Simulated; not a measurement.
input.yaml

```yaml
crystal:
  lattice:
    - [0.0, 2.3411193167, 2.3411193167]
    - [2.3411193167, 0.0, 2.3411193167]
    - [2.3411193167, 2.3411193167, 0.0]
  atoms:
    - { symbol: Sb, position: [0.0, 0.0, 0.0] }
hamiltonian:
  xc: revpbe
  pseudopotentials:
    kind: paw
    paw:
      Sb: "pseudopotentials/Sb.paw"
basis:
  ecutwfc: 420
  fft_grid_basis: typed
kpoints:
  mp_grid: { grid: [13, 13, 13], shift: [0, 0, 0] }
magnetization:
  spin_polarized: false
scf:
  occupations: { method: fermi_dirac, width: 0.1 }
  lower_state_search: "off"
output:
  stress: true
```

and its output:

```
Engine: dft, aarch64-unknown-linux-gnu
Pseudopotentials: kind: paw
Pseudopotential: Sb, paw, valence charge 15, recommended cutoff 420 eV (normal) 
Functional definition: revPBE
  parameter kappa = 1.245
  parameter beta = 0.06672455060314922
  exchange = pbe_x(kappa = kappa, mu = beta*pi^2/3)
  correlation = pbe_c(beta = beta)
Crystal: 1 atoms, lattice volume = 25.663 Å³
Basis set: ecut = 420 eV, 531 PW (Γ)
Bands: 12, of which v1, the nominal top of the filled ones, is band 8 counted from 1 (7 counted from 0)
Symmetry: 48 space group operations
Space group: Fm-3m (ITA 225), of the structure as read, at distance tolerance 2.9e-5 Å
k-points: 84 of 2197
Non-local potential: Sb, projectors of the file, l = 0: 2, l = 1: 2, l = 2: 2, l = 3: 2
PAW form: soft (Blöchl's): semilocal exchange-correlation on the pseudo side does not see the compensation charge
PAW frozen core: Sb, regenerated for the run's functional, and the local potential with it (the file was generated under x = pbe(κ = 0.804, μ = 0.2195149727645171), c = pbe(β = 0.06672455060314922))
PAW one-centre angular grid: Sb, 590 points (default); XC on 64 Gauss nodes
Initial density: superposition of atomic densities (neutral atoms: chi_scale 0, normalization atom), corrected by the library's trained network
Initial wavefunctions: pseudopotential atomic-orbital guess
Functional: x = revpbe(κ = 1.245, μ = 0.2195149727645171), c = pbe(β = 0.06672455060314922)
SCF iter   1: F=—  HF=-6490.310950 eV  |F-HF|=—  |Δ(HF+E_count)|=         —  Δρ=2.23e-3  dr2=6.16e-4  ethr=1.77e-3  ⟨swp⟩=5.0  Hψ=5809  notcnv=0
SCF iter   2: F=—  HF=-6490.310380 eV  |F-HF|=—  |Δ(HF+E_count)|=   5.70e-4  Δρ=1.15e-3  dr2=2.67e-4  ethr=4.11e-6  ⟨swp⟩=2.0  Hψ=2200  notcnv=0
SCF iter   3: F=—  HF=-6490.310400 eV  |F-HF|=—  |Δ(HF+E_count)|=   1.99e-5  Δρ=3.99e-4  dr2=2.13e-5  ethr=1.78e-6  ⟨swp⟩=1.9  Hψ=1145  notcnv=0
SCF iter   4: F=—  HF=-6490.310400 eV  |F-HF|=—  |Δ(HF+E_count)|=   6.24e-7  Δρ=5.97e-5  dr2=1.02e-6  ethr=1.42e-7  ⟨swp⟩=2.2  Hψ=1602  notcnv=0
iter 5 did not close the SCF: its close was put off for the readings that it lacked (scf_convergence_deferred on its scf_iter line)
SCF iter   5: F=-6490.310400 eV  HF=-6490.310400 eV  |F-HF|=1.08e-7  |Δ(HF+E_count)|=   2.32e-7  Δρ=1.93e-5  dr2=9.66e-8  ethr=6.82e-9  ⟨swp⟩=2.0  Hψ=1602  notcnv=0
SCF iter   6: F=-6490.310400 eV  HF=-6490.310400 eV  |F-HF|=6.21e-9  |Δ(HF+E_count)|=   5.49e-8  Δρ=4.21e-6  dr2=4.98e-9  ethr=6.44e-10  ⟨swp⟩=2.6  Hψ=3606  notcnv=0
SCF 1 converged in 6 iterations: F = -6490.310400 eV  dr2 = 4.98e-9
SCF converged after 6 iterations
Free energy (F): -6490.310400 eV
Harris-Foulkes:  -6490.310400 eV  (|F-HF|=6.21e-9)
Internal energy: -6490.286095 eV  (E = F + TS)
E sigma→0 (E₀):  -6490.298247 eV
Entropy (-TS):   -0.024305 eV (-24.305 meV/atom)
Fermi energy:    12.545038 eV
--- Per-component energies (eV) ---
  E_band       = -132.510189
  E_kinetic    = 207.037866
  E_local      = -1393.649803  (includes V_loc(G=0)·N_el)
  E_nonlocal   = 361.272275
  E_hartree    = 641.093926
  E_xc         = -138.942430
  E_vxc        = -96.625655  (∫ρ·V_xc dr)
  E_paw        = -4580.821225  (= ΣΔE_a)
  E_vpaw       = -492.736210  (= ΣTr[D̂ρ^β])
  E_aug_tail   = -0.000001  (compensation charges beyond the density's cutoff)
  E_ewald      = -1586.269791
  E_core_change = -0.006912  (= ΣΔE_core)
  E_smearing   = -0.024305  (= −TS)
  E_closure    = -0.000000  (closes the sum)
  Σ components = -6490.310400   (vs F -6490.310400, Δ=0.00e0)
--- Stress (GPa, compression-positive) ---
        5.690399       0.000000      -0.000000
        0.000000       5.690399      -0.000000
        0.000000       0.000000       5.690399
  P = ⅓ Tr σ = 5.6904 GPa (56.904 kbar)
```

The revPBE equation of state behind this took 0.7 s (wall time) on 2 threads (processor not recorded). The program was a development build.
